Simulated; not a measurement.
An input:

```yaml
crystal:
  lattice:
    - [-1.6394629046, 1.9890564054, 1.4606021174]
    - [1.9890564054, -1.6394629046, 1.4606021174]
    - [3.4258676704, 3.4258676704, -0.8203209804]
  atoms:
    - { symbol: Ag, position: [0.0416816225, 0.9583183775, 1.0] }
    - { symbol: Ag, position: [0.7083183775, 0.2916816225, 0.5] }
hamiltonian:
  xc: r2scan
  pseudopotentials:
    kind: paw
    paw:
      Ag: "pseudopotentials/Ag.paw"
basis:
  ecutwfc: 500
  fft_grid_basis: typed
kpoints:
  mp_grid: { grid: [14, 14, 8], shift: [0, 0, 0] }
magnetization:
  spin_polarized: false
scf:
  occupations: { method: fermi_dirac, width: 0.1 }
  lower_state_search: "off"
output:
  stress: true
```

Terminal output

```
Engine: dft, x86_64-unknown-linux-gnu
Pseudopotentials: kind: paw
Pseudopotential: Ag, paw, valence charge 19, recommended cutoff 500 eV (meta_gga) 
Functional definition: r2SCAN
  parameter k0 = 0.174
  parameter k1 = 0.065
  parameter a1 = 4.9479
  exchange = r2scan_x(k0 = k0, k1 = k1, a1 = a1)
  correlation = r2scan_c
Crystal: 2 atoms, lattice volume = 37.354 Å³
Basis set: ecut = 500 eV, 965 PW (Γ), exchange–correlation on 96×96×144 points (64 copies of the dense FFT grid, shifted against one another)
Bands: 23, of which v1, the nominal top of the filled ones, is band 19 counted from 1 (18 counted from 0)
Symmetry: 4 space group operations
Space group: C2/c (ITA 15), of the structure as read, at distance tolerance 3.3e-5 Å
k-points: 429 of 1568
Non-local potential: Ag, projectors of the file, l = 0: 3, l = 1: 2, l = 2: 2, l = 3: 1
PAW form: soft (Blöchl's): semilocal exchange-correlation on the pseudo side does not see the compensation charge
PAW frozen core: Ag, regenerated for the run's functional (the file was generated under x = pbe(κ = 0.804, μ = 0.2195149727645171), c = pbe(β = 0.06672455060314922))
PAW one-centre angular grid: Ag, 590 points (default); XC on 160 Gauss nodes
Initial density: superposition of atomic densities (neutral atoms: chi_scale 0, normalization atom), corrected by the library's trained network
Initial wavefunctions: pseudopotential atomic-orbital guess
Functional: x = r2scan, c = r2scan; τ floored in thin density (d = 2e-4 eV/Å³)
SCF iter   1: F=-15207.813553 eV  HF=-15207.840069 eV  |F-HF|=2.65e-2  |Δ(HF+E_count)|=         —  Δρ=1.09e-2  dr2=4.30e-2  dr2_τ=1.14e-3  ethr=1.77e-3  ⟨swp⟩=4.6  Hψ=38142  notcnv=0
SCF iter   2: F=-15207.829932 eV  HF=-15207.831029 eV  |F-HF|=1.10e-3  |Δ(HF+E_count)|=   9.04e-3  Δρ=5.28e-3  dr2=7.39e-3  dr2_τ=9.60e-4  ethr=1.13e-4  ⟨swp⟩=1.1  Hψ=15454  notcnv=0
SCF iter   3: F=-15207.831063 eV  HF=-15207.831251 eV  |F-HF|=1.88e-4  |Δ(HF+E_count)|=   2.22e-4  Δρ=1.93e-3  dr2=1.25e-3  dr2_τ=4.19e-5  ethr=1.94e-5  ⟨swp⟩=1.0  Hψ=11573  notcnv=0
SCF iter   4: F=-15207.831358 eV  HF=-15207.831310 eV  |F-HF|=4.80e-5  |Δ(HF+E_count)|=   5.88e-5  Δρ=4.72e-4  dr2=3.97e-5  dr2_τ=5.49e-6  ethr=3.28e-6  ⟨swp⟩=2.0  Hψ=15951  notcnv=0
SCF iter   5: F=-15207.831374 eV  HF=-15207.831369 eV  |F-HF|=4.99e-6  |Δ(HF+E_count)|=   5.95e-5  Δρ=8.96e-5  dr2=2.70e-6  dr2_τ=1.72e-7  ethr=1.05e-7  ⟨swp⟩=2.2  Hψ=16749  notcnv=0
SCF iter   6: F=-15207.831376 eV  HF=-15207.831376 eV  |F-HF|=3.52e-7  |Δ(HF+E_count)|=   6.41e-6  Δρ=2.30e-5  dr2=1.85e-7  dr2_τ=2.34e-9  ethr=7.11e-9  ⟨swp⟩=2.0  Hψ=14688  notcnv=0
SCF iter   7: F=-15207.831376 eV  HF=-15207.831376 eV  |F-HF|=1.50e-8  |Δ(HF+E_count)|=   4.44e-7  Δρ=9.50e-6  dr2=3.20e-8  dr2_τ=1.00e-9  ethr=2.63e-10  ⟨swp⟩=4.3  Hψ=32743  notcnv=0
SCF 1 converged in 7 iterations: F = -15207.831376 eV  dr2 = 3.20e-8
SCF converged after 7 iterations
Free energy (F): -15207.831376 eV
Harris-Foulkes:  -15207.831376 eV  (|F-HF|=1.50e-8)
Internal energy: -15207.812775 eV  (E = F + TS)
E sigma→0 (E₀):  -15207.822075 eV
Entropy (-TS):   -0.018601 eV (-9.301 meV/atom)
Fermi energy:    15.392102 eV
--- Per-component energies (eV) ---
  E_band       = -573.584164
  E_kinetic    = 1054.432850
  E_local      = -4680.418064  (includes V_loc(G=0)·N_el)
  E_nonlocal   = 163.196938
  E_hartree    = 2115.476072
  E_xc         = -355.669603
  E_vxc        = -524.042761  (∫ρ·V_xc dr)
  E_paw        = -7845.301911  (= ΣΔE_a)
  E_vpaw       = -855.523885  (= ΣTr[D̂ρ^β])
  E_aug_tail   = 0.000109  (compensation charges beyond the density's cutoff)
  E_vtau       = 37.805971  (kinetic-family band-sum trace: ∫τ·v_τ [+ j·A + Jᵃ·Aᵃ] dr)
  E_ewald      = -5658.510544
  E_core_change = -1.018621  (= ΣΔE_core)
  E_smearing   = -0.018601  (= −TS)
  E_closure    = 0.000000  (closes the sum)
  Σ components = -15207.831376   (vs F -15207.831376, Δ=0.00e0)
--- Stress (GPa, compression-positive) ---
       -6.286877      -0.488665       0.117794
       -0.488665      -6.286877       0.117794
        0.117794       0.117794      -5.827005
  P = ⅓ Tr σ = -6.1336 GPa (-61.336 kbar)
```

Command:

```sh
dft run input.yaml --threads 1 --pin off --max-ram 3584MiB --backend cpu --events-out ev --progress --plain --runs-dir out
```

On 1 thread of Intel(R) Xeon(R) Platinum 8259CL CPU @ 2.50GHz (Skylake/Cascade Lake) (shared host) this took about 53 s of wall time and 53 s of CPU time.
